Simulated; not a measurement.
# ZrRu (CsCl type): equation of state

An exercise on one series of results from a longer session: the logs are not shown, and one member is left open.

Program: an electronic-structure code. Level of theory: DFT PBE, scalar-relativistic, plane waves, PAW. These are calculated values, not measurements.

2 further runs of the same task are left out: 2 that didn't finish.

## The structure to begin with

It takes space group Pm-3m (No. 221, cubic). The conventional cell has a = 3.270 Å, b = 3.270 Å, c = 3.270 Å, α = 90.00°, β = 90.00°, γ = 90.00°. Around Zr (site symmetry m-3m) lie 8 Ru at 2.83 Å. Ru (site symmetry m-3m) has 8 Zr at 2.83 Å as nearest neighbours.

Coordinates:

```cif
data_structure
_symmetry_space_group_name_H-M 'Pm-3m'
_symmetry_Int_Tables_number 221
_cell_length_a 3.2704
_cell_length_b 3.2704
_cell_length_c 3.2704
_cell_angle_alpha 90.000
_cell_angle_beta 90.000
_cell_angle_gamma 90.000
_cell_volume 34.98
loop_
_atom_site_label
_atom_site_type_symbol
_atom_site_symmetry_multiplicity
_atom_site_Wyckoff_symbol
_atom_site_fract_x
_atom_site_fract_y
_atom_site_fract_z
_atom_site_occupancy
Zr1 Zr 1 a 0.00000 0.00000 0.00000 1
Ru1 Ru 1 b 0.50000 0.50000 0.50000 1
```

An earlier run at PBE left this cell at 17.489 Å³/atom and 0.00 GPa (10×10×10 mesh).

Volume factors to run: 0.980, 1.020, 0.960, 1.040, 1.070, 1.100, 0.945.

The first run:

The input, input.yaml:

```yaml
crystal:
  lattice:
    - [3.2484258371, 0.0, 0.0]
    - [0.0, 3.2484258371, 0.0]
    - [0.0, 0.0, 3.2484258371]
  atoms:
    - { symbol: Zr, position: [0.0, 0.0, 0.0] }
    - { symbol: Ru, position: [0.5, 0.5, 0.5] }
basis:
  ecutwfc: 420
  ecutrho_ratio: 4
kpoints:
  mp_grid: { grid: [10, 10, 10] }
hamiltonian:
  xc: pbe
scf:
  occupations: { method: gaussian, width: 0.05 }
output:
  forces: true
  stress: true
  eigenvalues: true
```

The run is started by

```sh
$ dft run input.yaml --threads 2 --pin off --max-ram 2662MiB --backend cpu --events-out ev --progress --plain --runs-dir out
```

Among the steps run: At 0.980 of the relaxed volume; Scaling the volume by 1.020; At 0.960 of the relaxed volume; Scaling the volume by 1.040; At 1.070 of the relaxed volume; Volume × 1.100; Volume × 0.945.

One of the session's tables, all rows but one given; the rest of the session is left out.

It belongs to the step «The fit». 

```
volume (Å³/atom)  energy (meV/atom)  pressure (GPa)
          16.527              33.62           11.74
          16.789              17.29            8.20
          17.139                  ?               ?
          17.489               0.00            0.00
          17.839               3.87           -3.51
          18.188              15.04           -6.68
          18.713              43.95          -10.85
          19.238              85.49          -14.38
```

Estimate the missing values for volume (Å³/atom) = 17.139.

Worked estimate for «energy (meV/atom)». A straight line through the neighbours (16.789, 17.29) and (17.489, 0.00) gives 17.29 + (0.00 − 17.29) × (17.139 − 16.789) / (17.489 − 16.789) = 8.65; a parabola fitted to 4 rows on both sides gives 4.26.

As computed: energy (meV/atom): 4.19; pressure (GPa): 3.89. In «energy (meV/atom)» the line misses by +4.46 and the parabola by +0.07.

Time and hardware: 8 of the runs behind this (PBE single point; inputs of 2 atoms) took 1 to 8.4 s of wall time each (median 1.1 s), on 2 threads of Arm Neoverse V1. The hosts were shared, and the program was a development build.
